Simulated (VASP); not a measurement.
Write the native input for VASP 6.6.1 that does the following.

- Task: relaxation of cell and atoms
- Functional: PBE
- Potentials or basis: VASP PAW PBE potentials, release 64 (Mg, Zn, O)
- Cutoff: 520 eV
- k mesh: 10 × 10 × 10
- Occupations: gaussian, width 0.03 eV
- Spin: no spin polarisation
- Further INCAR settings: ALGO = Normal; EDIFF = 1e-07; IBRION = 2; POTIM = 0.3; EDIFFG = -0.005; NSW = 60; ISIF = 3

The structure of Mg2ZnO3 lies in POSCAR:

```
Mg2ZnO3                                 
1.0
   -1.5142767524      2.1377017238      4.5355909028
    1.5142767524     -2.1377017238      4.5355909028
    1.5142767524      2.1377017238     -4.5355909028
  Mg              Zn              O             
     2     1     3
Direct
     0.3343658241097592    0.3343658241097592    0.0000000000000000
     0.6656341758902409    0.6656341758902409    1.0000000000000000
     0.0000000000000000    0.0000000000000000    0.0000000000000000
     0.1715507762843199    0.6715507762843199    0.5000000000000000
     0.8284492237156801    0.3284492237156801    0.5000000000000000
     0.5000000000000000    0.0000000000000000    0.5000000000000000
```

The cell was built by a generator and needn't be a form met in nature.

The input as run:

INCAR

```
SYSTEM = Mg2ZnO3
  PREC = Accurate
  ENCUT = 520
  EDIFF = 1E-7
  ISMEAR = 0
  SIGMA = 0.03
  LREAL = .False.
  LASPH = .True.
  NELM = 120
  ALGO = Normal
  ISIF = 3
  LWAVE = .False.
  LCHARG = .False.
  GGA = PE
  IBRION = 2
  NSW = 60
  EDIFFG = -0.005
  POTIM = 0.3
  KPAR = 4
```

KPOINTS

```
Automatic mesh
0
Gamma
  10 10 10
  0 0 0
```

Potentials or basis: VASP PAW PBE potentials, release 64 (Mg, Zn, O).

The run is started by

```bash
$ cat potpaw_PBE.64/Mg/POTCAR potpaw_PBE.64/Zn/POTCAR potpaw_PBE.64/O/POTCAR > POTCAR
$ mpirun -np 4 vasp_std > vasp.out
```

It gave:

* Pressure after relaxing: 0.0 GPa
* Band gap on the k mesh: 2.68 eV, indirect (least direct gap 3.29 eV)

Caveat: the relaxation stopped at its first step, so nothing moved.

Run time: 2 min on 4 MPI ranks on Intel(R) Xeon(R) Platinum 8488C (Sapphire Rapids) (shared host), peak memory 0.39 GiB a rank.
